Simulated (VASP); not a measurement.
Te2Pt, 6 atoms in the cell. It takes space group P6_3/mmc (No. 194, hexagonal). The conventional cell has a = 3.630 Å, b = 3.630 Å, c = 13.223 Å, α = 90.00°, β = 90.00°, γ = 120.00°. Te (site symmetry 3m) is surrounded by 3 Pt at 2.74 Å. Pt (site symmetry -6m2) is surrounded by 6 Te at 2.74 Å. The cell was built by a generator and needn't be a form met in nature.

* Program: VASP 6.6.1
* Task: relaxation of cell and atoms
* Functional: PBE
* Potentials or basis: VASP PAW PBE potentials, release 64 (Te, Pt)
* Cutoff: 520 eV
* k mesh: 5 × 5 × 2
* Occupations: gaussian, width 0.15 eV
* Spin: no spin polarisation
* Further INCAR settings: PREC = Normal; ALGO = Fast; EDIFF = 0.0001; IBRION = 2; EDIFFG = -0.08; NSW = 24; ISIF = 3

Potentials or basis: VASP PAW PBE potentials, release 64 (Te, Pt).

Run with:

```bash
$ cat potpaw_PBE.64/Te/POTCAR potpaw_PBE.64/Pt/POTCAR > POTCAR
$ mpirun -np 2 vasp_std > vasp.out
```

Hardware: 2 MPI ranks on Intel(R) Xeon(R) Platinum 8559C (Emerald Rapids), with other jobs on the host.

Q: How long does it take, and how much memory?

A: It took 86 s on 2 MPI ranks on Intel(R) Xeon(R) Platinum 8559C (Emerald Rapids), on a shared host, peak memory 0.19 GiB a rank. Counts: scf iterations 112, k points 10, ion steps 18.
